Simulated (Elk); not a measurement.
# Au (bcc type) with the speed of light scaled

```yaml
crystal:
  lattice:
    - [-1.60571, 1.60571, 1.60571]
    - [1.60571, -1.60571, 1.60571]
    - [1.60571, 1.60571, -1.60571]
  atoms:
    - { symbol: Au, position: [0.00000, 0.00000, 0.00000] }
```

The cell is a prototype at a set volume, not relaxed; it needn't be the stable phase.

All numbers are LDA results (with spin–orbit coupling) from Elk 11.2.3 (with local patches), with a Γ-centred 17×17×17 k mesh, Fermi–Dirac smearing of 0.082 eV, R·Kmax = 7.5, lmax = 8, sphere radii Au 2.50 bohr, no spin polarisation. Methods: all-electron APW+lo with Dirac cores.

Elk adds spin–orbit coupling in a second variation, which leaves splittings of heavy p states low (gaps of thallium halides came out 0.2 eV above those of Dirac's equation). Elk's basis wasn't converged run by run.

The speed of light is multiplied by the factor in the first column at a fixed cell: 100 is the non-relativistic limit, and factors under 1 make relativity stronger than in nature. Core levels are depths below the Fermi level (valence top where gapped); d and s states are counted within 12 eV under the Fermi level.

| c/c0 | N(EF), interpolated DOS (states/eV/atom) | Au 5s (eV) | Au 4p splitting (eV) | centre of filled d (eV) | filled s in the sphere (e) | sphere electrons − Z, Au |
| --- | --- | --- | --- | --- | --- | --- |
| 1 | 0.29 | 105.9 | 97.30 | -4.22 | 0.52 | -1.525 |
| 2 | 0.25 | 86.7 | 19.84 | -5.08 | 0.39 | ? |
| 3 | 0.25 | 83.9 | 8.53 | ? | ? | -1.479 |
| 100 | 0.25 | 81.8 | 0.01 | -5.46 | 0.36 | -1.473 |

(1) What belongs in the row "3", column "centre of filled d (eV)"?

(2) Fill in "filled s in the sphere (e)" for the row "3".

(3) Give the missing entry: row "2", column "sphere electrons − Z, Au".

Results:

(1) -5.29.

(2) 0.37.

(3) -1.486.

Run times: 4 timed runs behind this took 4.1 to 4.3 min of wall time each, on one thread of Arm Neoverse N1. Launch command: `OMP_NUM_THREADS=1 elk`. The hosts were shared with other jobs, which can slow a run.
